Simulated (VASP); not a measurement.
# TiCo: Hubbard U by linear response

TiCo, Pm-3m (no. 221), 16 atoms in the cell. PBEsol, linear-response Hubbard U; PAW potentials Co, Ti_sv (PBE set).

Shifted element: Co; Shifted shell (l): 2; Cell repeated: 2 × 2 × 2; Shifts (eV): -0.2, 0.2.

## Input

INCAR.step1:
```
SYSTEM = TiCo
PREC     = Accurate       ! precision mode
ENCUT    = 600            ! plane-wave cutoff, eV
EDIFF    = 1E-7           ! SCF threshold, eV
NELM     = 200            ! most SCF steps
ALGO     = Normal         ! electronic algorithm
ISMEAR   = 1              ! smearing method
SIGMA    = 0.1            ! smearing width, eV
LREAL    = .FALSE.        ! projectors in reciprocal space
LASPH    = .TRUE.         ! aspherical terms in the spheres
LMAXMIX  = 4              ! l up to which the mixer works
LORBIT   = 11             ! projections on sites
LWAVE    = .TRUE.         ! write WAVECAR
LCHARG   = .TRUE.         ! write CHGCAR
GGA      = PS             ! functional
ISPIN    = 2              ! spin polarisation
MAGMOM   = 2.5 2.5 2.5 2.5 2.5 2.5 2.5 2.5 0 0 0 0 0 0 0 0 ! initial moments
AMIX     = 0.2          
BMIX     = 1E-4         
AMIX_MAG = 0.8          
BMIX_MAG = 1E-4          
```

INCAR.step2, as INCAR.step1 but for:
```
- LWAVE = .TRUE.
- LCHARG = .TRUE.
+ LWAVE = .FALSE.
+ LCHARG = .FALSE.
+ LDAU = .TRUE.
+ LDAUTYPE = 3
+ LDAUL = 2 -1 -1
+ LDAUU = -0.2 0 0
+ LDAUJ = -0.2 0 0
+ LDAUPRINT = 1
+ ISTART = 1
+ ICHARG = 11
```

INCAR.step3, as INCAR.step2 but for:
```
- ICHARG = 11
+ ICHARG = 1
```

INCAR.step4, as INCAR.step3 but for:
```
- LDAUU = -0.2 0 0
- LDAUJ = -0.2 0 0
- ICHARG = 1
+ LDAUU = 0.2 0 0
+ LDAUJ = 0.2 0 0
+ ICHARG = 11
```

INCAR.step5, as INCAR.step4 but for:
```
- ICHARG = 11
+ ICHARG = 1
```

KPOINTS:
```
Automatic mesh
0
Gamma
  6 6 6
  0 0 0
```

POSCAR:
```
TiCo
1.0
    5.9722219800      0.0000000000      0.0000000000
    0.0000000000      5.9722219800      0.0000000000
    0.0000000000      0.0000000000      5.9722219800
Co Co Ti
1 7 8
Direct
    0.2500000000      0.2500000000      0.2500000000
    0.2500000000      0.2500000000      0.7500000000
    0.2500000000      0.7500000000      0.2500000000
    0.2500000000      0.7500000000      0.7500000000
    0.7500000000      0.2500000000      0.2500000000
    0.7500000000      0.2500000000      0.7500000000
    0.7500000000      0.7500000000      0.2500000000
    0.7500000000      0.7500000000      0.7500000000
    0.0000000000      0.0000000000      0.0000000000
    0.0000000000      0.0000000000      0.5000000000
    0.0000000000      0.5000000000      0.0000000000
    0.0000000000      0.5000000000      0.5000000000
    0.5000000000      0.0000000000      0.0000000000
    0.5000000000      0.0000000000      0.5000000000
    0.5000000000      0.5000000000      0.0000000000
    0.5000000000      0.5000000000      0.5000000000
```

Commands (each step's output is kept before the next begins):
```
cat potpaw_PBE.64/Co/POTCAR potpaw_PBE.64/Co/POTCAR potpaw_PBE.64/Ti_sv/POTCAR > POTCAR
cp INCAR.step1 INCAR
mpirun -np 4 vasp_std > vasp.out
cp CHGCAR CHGCAR.0
cp WAVECAR WAVECAR.0
cp INCAR.step2 INCAR
mpirun -np 4 vasp_std > vasp.out
cp CHGCAR.0 CHGCAR
cp WAVECAR.0 WAVECAR
cp INCAR.step3 INCAR
mpirun -np 4 vasp_std > vasp.out
cp CHGCAR.0 CHGCAR
cp WAVECAR.0 WAVECAR
cp INCAR.step4 INCAR
mpirun -np 4 vasp_std > vasp.out
cp CHGCAR.0 CHGCAR
cp WAVECAR.0 WAVECAR
cp INCAR.step5 INCAR
mpirun -np 4 vasp_std > vasp.out
```

## Result

- U (eV): 4.8
- Bare response (electrons/eV): 1.252
- Relaxed response (electrons/eV): 0.180

Electrons in the shifted shell, density kept fixed:

| Shift (eV) | Electrons |
|---|---|
| -0.20 | 7.071 |
| 0.00 | 7.312 |
| 0.20 | 7.572 |

Electrons in the shifted shell, density relaxed:

| Shift (eV) | Electrons |
|---|---|
| -0.20 | 7.277 |
| 0.00 | 7.312 |
| 0.20 | 7.349 |

Limits: The slopes are limited by the printed digits (0.001 electrons) and by how far each density was converged; images of the shifted atom lie 6.0 Å apart.

VASP 6.6.1 took 1147 s on 4 cores (Intel Xeon 6975P-C (Granite Rapids)), a shared host.
